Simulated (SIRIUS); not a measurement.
# AgAu (P4/mmm) in SIRIUS: further runs, part 2 of 3

SIRIUS 7.12.0. Earlier steps stand in the parts before.

### 3 Single point, RPBE

sirius.json

```json
{
  "control": {
    "processing_unit": "cpu",
    "verbosity": 2,
    "num_bands_to_print": 28,
    "print_forces": true,
    "print_stress": true
  },
  "parameters": {
    "electronic_structure_method": "pseudopotential",
    "xc_functionals": ["XC_GGA_X_RPBE", "XC_GGA_C_PBE"],
    "gk_cutoff": 9.1,
    "pw_cutoff": 18.2,
    "ngridk": [5, 5, 3],
    "shiftk": [0, 0, 0],
    "smearing": "fermi_dirac",
    "smearing_width": 0.0018374661,
    "num_bands": 28,
    "num_mag_dims": 0,
    "num_dft_iter": 100,
    "energy_tol": 1e-08,
    "density_tol": 1e-06
  },
  "iterative_solver": {
    "type": "davidson",
    "min_tolerance": 1e-10
  },
  "mixer": {
    "type": "anderson",
    "beta": 0.7,
    "max_history": 8
  },
  "settings": {
    "tol_ne": 1e-10,
    "pseudo_grid_cutoff": 6.5
  },
  "unit_cell": {
    "lattice_vectors": [
      [5.777611463621, 0.0, 0.0],
      [0.0, 5.777611463621, 0.0],
      [0.0, 0.0, 8.116927357228]
    ],
    "atom_coordinate_units": "lattice",
    "atom_types": ["Ag", "Au"],
    "atom_files": {
      "Ag": "Ag.json",
      "Au": "Au.json"
    },
    "atoms": {
      "Ag": [
        [0.0, 0.0, 0.0]
      ],
      "Au": [
        [0.5, 0.5, 0.5]
      ]
    }
  }
}
```

Potentials or basis: PseudoDojo 0.4.1 PBE standard (scalar relativistic).

Command:

```sh
upf_to_json Ag.upf
upf_to_json Au.upf
OMP_NUM_THREADS=1 sirius.scf --input=sirius.json --output=out.json --task=0
```

The log of the run:

```text
[info] SIRIUS version : 7.12.0
[info] number of MPI ranks           : 1
[info] MPI grid                      : 1 1
[info] maximum number of OMP threads : 1
[fft] FFT context for density and potential
[fft] =====================================
[fft]   comm size                             : 1
[fft]   plane wave cutoff                     : 18.2
[fft]   grid size                             : 36 36 50   total : 64800
[fft]   grid limits                           : -17 18   -17 18   -24 25
[fft]   number of G-vectors within the cutoff : 13790
[fft]   local number of G-vectors             : 13790
[fft]   number of G-shells                    : 2057
[fft] FFT context for coarse grid
[fft] =====================================
[fft]   comm size                             : 1
[fft]   plane wave cutoff                     : 18.2
[fft]   grid size                             : 36 36 50   total : 64800
[fft]   grid limits                           : -17 18   -17 18   -24 25
[fft]   number of G-vectors within the cutoff : 13790
[fft]   local number of G-vectors             : 13790
[fft]   number of G-shells                    : 2057
[unit cell] lattice vectors
[unit cell]   a1 :       5.7776114636      0.0000000000      0.0000000000
[unit cell]   a2 :       0.0000000000      5.7776114636      0.0000000000
[unit cell]   a3 :       0.0000000000      0.0000000000      8.1169273572
[unit cell] reciprocal lattice vectors
[unit cell]   b1 :       1.0875056841      0.0000000000      0.0000000000
[unit cell]   b2 :       0.0000000000      1.0875056841      0.0000000000
[unit cell]   b3 :       0.0000000000      0.0000000000      0.7740842108
[unit cell] unit cell volume :       270.94948185 [a.u.^3]
[unit cell] 1/sqrt(omega)    :         0.06075134
[unit cell] MT volume        :         0.00000000 ( 0.00%)
[unit cell] IT volume        :       270.94948185 (100.00%)
[unit cell] number of atom types : 2
[unit cell] type id : 0 symbol : Ag mt_radius :  15.370000 num_atoms : 1
[unit cell] type id : 1 symbol : Au mt_radius :  13.550000 num_atoms : 1
[unit cell] total number of atoms : 2
[unit cell] number of symmetry classes : 2
[unit cell] number of PAW atoms : 0
[unit cell] atom id  type id  class id             position                      vector_field
[unit cell] ------------------------------------------------------------------------------------------
[unit cell]      0        0        0      0.00000   0.00000   0.00000      0.00000   0.00000   0.00000
[unit cell]      1        1        1      0.50000   0.50000   0.50000      0.00000   0.00000   0.00000
[unit cell] atom id         position (Cartesian, a.u.)
[unit cell] ---------------------------------------------
[unit cell]      0       0.000000    0.000000    0.000000
[unit cell]      1       2.888806    2.888806    4.058464
[unit cell] class id : 0 atom id : 0
[unit cell] class id : 1 atom id : 1
[unit cell] minimum bond length:     5.758604
[unit cell] total number of pseudo wave-functions: 20
[sym] space group number   : 123
[sym] international symbol : P4/mmm
[sym] Hall symbol          : -P 4 2
[sym] space group transformation matrix :
[sym]   1.0000  0.0000  0.0000
[sym]   0.0000  1.0000  0.0000
[sym]   0.0000  0.0000  1.0000
[sym] space group origin shift :
[sym]   0.0000  0.0000  0.0000
[... 289 lines left out ...]
[diagonalize] ik:   10   -3.297663   -2.799022   -1.510554   -1.510209   -1.508960   -1.458068   -1.457142   -1.456721    0.372482    0.382385    0.403020    0.408422    0.419953    0.432021    0.434158    0.438957    0.466182    0.481088    0.535725    0.647240    0.678064    0.791879    0.936130    1.025273    1.052812    1.070334    1.141450    1.171460
[diagonalize] ik:   11   -3.297631   -2.798973   -1.510448   -1.510105   -1.510097   -1.458006   -1.458005   -1.456663    0.378584    0.385535    0.387369    0.394037    0.425281    0.431603    0.448603    0.462264    0.466555    0.490513    0.606764    0.712162    0.729933    0.790638    0.831504    0.863413    0.920612    0.974535    1.176268    1.278264
[find] Charges and magnetic moments
[find] --------------------------------------------------------------------------------
[find] total charge          : 38.000000
[find] Energy
[find] --------------------------------------------------------------------------------
[find] valence_eval_sum               :     -20.54751620
[find] <rho|V^{XC}>                   :     -38.02091308
[find] <rho|E^{XC}>                   :     -49.24379240
[find] <mag|B^{XC}>                   :       0.00000000
[find] <rho|V^{H}>                    :     137.00260830
[find] one-electron contribution      :    -119.52921142 (Ha),    -239.05842284 (Ry)
[find] hartree contribution           :      68.50130415
[find] xc contribution                :     -49.24379240
[find] ewald contribution             :    -203.01451501
[find] PAW contribution               :       0.00000000
[find] smearing (-TS)                 :      -0.00024871
[find] SCF correction                 :      -0.00000043
[find] Total energy                   :    -303.28621511 (Ha),    -606.57243022 (Ry)
[find] Free energy (E-TS)             :    -303.28646382 (Ha),    -606.57292765 (Ry)
[find] band gap (eV)                  :       0.00000000
[find] Efermi                         :       0.54686290
[find] iteration : 11, RMS (target) : 8.5972e-07 (1.0000e-06) , energy difference (target) : -1.0892e-09 (1.0000e-08)
[find] bands are converged : true
[find] iterative solver converged : false
[find] converged after 12 SCF iterations!
[find] Charges and magnetic moments
[find] --------------------------------------------------------------------------------
[find] total charge          : 38.000000
[find] Energy
[find] --------------------------------------------------------------------------------
[find] valence_eval_sum               :     -20.54751620
[find] <rho|V^{XC}>                   :     -38.02091308
[find] <rho|E^{XC}>                   :     -49.24379240
[find] <mag|B^{XC}>                   :       0.00000000
[find] <rho|V^{H}>                    :     137.00260830
[find] one-electron contribution      :    -119.52921142 (Ha),    -239.05842284 (Ry)
[find] hartree contribution           :      68.50130415
[find] xc contribution                :     -49.24379240
[find] ewald contribution             :    -203.01451501
[find] PAW contribution               :       0.00000000
[find] smearing (-TS)                 :      -0.00024871
[find] SCF correction                 :      -0.00000043
[find] Total energy                   :    -303.28621511 (Ha),    -606.57243022 (Ry)
[find] Free energy (E-TS)             :    -303.28646382 (Ha),    -606.57292765 (Ry)
[find] band gap (eV)                  :       0.00000000
[find] Efermi                         :       0.54686290
[ground_state] === stress tensor components [kbar] ===
[ground_state] === stress_kin ===
[ground_state] -69197.450796    0.000000   -0.000000
[ground_state]     0.000000-69197.450796    0.000000
[ground_state]    -0.000000    0.000000-69165.572904
[ground_state] === stress_har ===
[ground_state] -24786.089103    0.000000   -0.000000
[ground_state]     0.000000-24786.089103   -0.000000
[ground_state]    -0.000000   -0.000000-24809.867880
[ground_state] === stress_ewald ===
[ground_state] 73502.100843    0.000000    0.000000
[ground_state]     0.00000073502.100843    0.000000
[ground_state]     0.000000    0.00000073438.827811
[ground_state] === stress_vloc ===
[ground_state] 14292.345590    0.000000    0.000000
[ground_state]     0.00000014292.345590   -0.000000
[ground_state]     0.000000   -0.00000014352.813916
[ground_state] === stress_xc ===
[ground_state] -11610.936915    0.000000    0.000000
[ground_state]     0.000000-11610.936915   -0.000000
[ground_state]     0.000000   -0.000000-11610.463109
[ground_state] === stress_core ===
[ground_state] 24779.224842    0.000000   -0.000000
[ground_state]     0.00000024779.224842    0.000000
[ground_state]    -0.000000    0.00000024778.143760
[ground_state] === stress_nonloc ===
[ground_state] -6913.606530    0.000000    0.000000
[ground_state]     0.000000-6913.606530   -0.000000
[ground_state]     0.000000   -0.000000-6923.937076
[ground_state] === stress_us_nl ===
[ground_state] -6913.606530    0.000000    0.000000
[ground_state]     0.000000-6913.606530   -0.000000
[ground_state]     0.000000   -0.000000-6923.937076
[ground_state] === stress_total ===
[ground_state]    65.587932    0.000000   -0.000000
[ground_state]     0.000000   65.587932    0.000000
[ground_state]    -0.000000    0.000000   59.944517
[ground_state] ==== total Forces in Ha/bohr =====
[ground_state] atom:    0, force:       0.0000000      0.0000000      0.0000000
[ground_state] atom:    1, force:       0.0000000      0.0000000      0.0000000
[ground_state] ==== ultrasoft contribution from Qij =====
[ground_state] atom:    0, force:       0.0000000      0.0000000      0.0000000
[ground_state] atom:    1, force:       0.0000000      0.0000000      0.0000000
[ground_state] ==== non-local contribution from Beta-projector =====
[ground_state] atom:    0, force:       0.0000000      0.0000000      0.0000000
[ground_state] atom:    1, force:       0.0000000      0.0000000      0.0000000
[ground_state] ==== contribution from local potential =====
[ground_state] atom:    0, force:       0.0000000      0.0000000      0.0000000
[ground_state] atom:    1, force:       0.0000000      0.0000000      0.0000000
[ground_state] ==== contribution from core density =====
[ground_state] atom:    0, force:       0.0000000      0.0000000      0.0000000
[ground_state] atom:    1, force:       0.0000000      0.0000000      0.0000000
[ground_state] ==== Ewald forces from ions =====
[ground_state] atom:    0, force:       0.0000000      0.0000000      0.0000000
[ground_state] atom:    1, force:       0.0000000      0.0000000      0.0000000
[~DFT_ground_state] local op. applied: 8444
[~DFT_ground_state] evp. work count: 1219.58
[~DFT_ground_state] number of iterative solver steps: 267
```

It took 42 s on 1 thread of AMD EPYC, shared host; peak memory 0.21 GiB.

Results:

```yaml
Free_energy: -8252.8451 eV
Pressure: -6.4 GPa
Band_gap_on_the_k_mesh: none (metal or under the smearing width)
```

Stress tensor (GPa, compression positive):
```
-6.56  0.00  0.00
 0.00 -6.56  0.00
 0.00  0.00 -5.99
```

Caveat: the k mesh is coarse (spacing up to 0.49 Å⁻¹), so the values aren't converged; the potentials were made for another functional, which shifts forces and pressure. The run has no spin-orbit coupling, so splittings on Au are missing.

(Continued in part 3 of 3.)
